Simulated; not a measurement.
The calculation used DFT PBE, scalar-relativistic, plane waves, PAW. All cells share a 420 eV cutoff and Γ-centred k meshes spaced at most about 0.3 Å⁻¹ (about 0.25 or finer for metals, 2π included). No spin polarisation.

Temperature and zero-point effects are left out.

Compare these two cells of Si2F, each relaxed at this level.

1.

```
Si F
1.0
     4.15526    0.00000    0.00000
    -2.07763    3.59856    0.00000
     0.00000    0.00000    2.79010
Si F
2 1
Direct
  0.33333 0.66667 0.50000
  0.66667 0.33333 0.50000
  0.00000 0.00000 0.00000
```

2.

```
Si F
1.0
     1.31848    0.76123    6.42234
    -1.31848    0.76123    6.42234
     0.00000   -1.52245    6.42234
Si F
2 1
Direct
  0.76814 0.76814 0.76814
  0.23186 0.23186 0.23186
  0.00000 0.00000 0.00000
```

Question: Which is lower in energy, and by how much?

Answer: Cell 1 is lower, by 59 meV/atom. Cell 1 has space group P6/mmm (No. 191), 13.9 Å³/atom and no gap on its mesh; cell 2 has space group R-3m (No. 166), 12.9 Å³/atom and no gap. Counting F atoms around Si (those within 1.25 times the shortest such distance or 1.15 times the sum of covalent radii; the shortest distance is added where it is long for a bond), cell 1 has Si 6 from 2.8 Å and cell 2 has Si 3 from 2.5 Å. Cell 1 holds Si–Si nets (shortest 2.40 Å); in cell 2 the shortest Si–Si distance is 2.64 Å, near bonding range too. Both come from invented guesses. The lowest form computed isn't among them: it has space group P6_3/mmc (No. 194), 15.0 Å³/atom and lies 74 meV/atom below the best shown.

No dispersion correction is applied, so the spacing and binding between layers, chains or molecules are poorly described (R-3m), and this can change margins and order among such cells. In P6/mmm, R-3m an odd number of electrons in the primitive cell allows no gap without spin; a larger cell or a magnetic state could open one. Cells relaxed within their symmetry can be saddle points. Some candidate types were left out of the draw beforehand, so a known form may be missing.

The preference for cell 1 probably comes from its silicon framework. Its nets have Si–Si contacts of 2.40 Å, close to an ordinary single bond, whereas the shortest contacts in cell 2, at 2.64 Å, are stretched and should be weaker. Cell 2 does bring fluorine closer to silicon and packs more densely, but this evidently doesn't make up the difference.

In neither cell does fluorine form a normal Si–F bond: even the shorter separation, 2.5 Å, is far beyond the length of the strong, polar covalent bond that silicon forms with terminal fluorine. Both arrangements therefore forgo the main source of stability in silicon fluoride chemistry, and the margin of 59 meV/atom ranks two unfavourable bonding patterns rather than identifying a plausible structure for Si2F. The lower-lying P6_3/mmc form confirms that neither is the ground state at this composition. Nor does the ordering bear on decomposition into elemental silicon and SiF4, the outcome to be expected for so fluorine-poor a composition without conventional Si–F bonds.
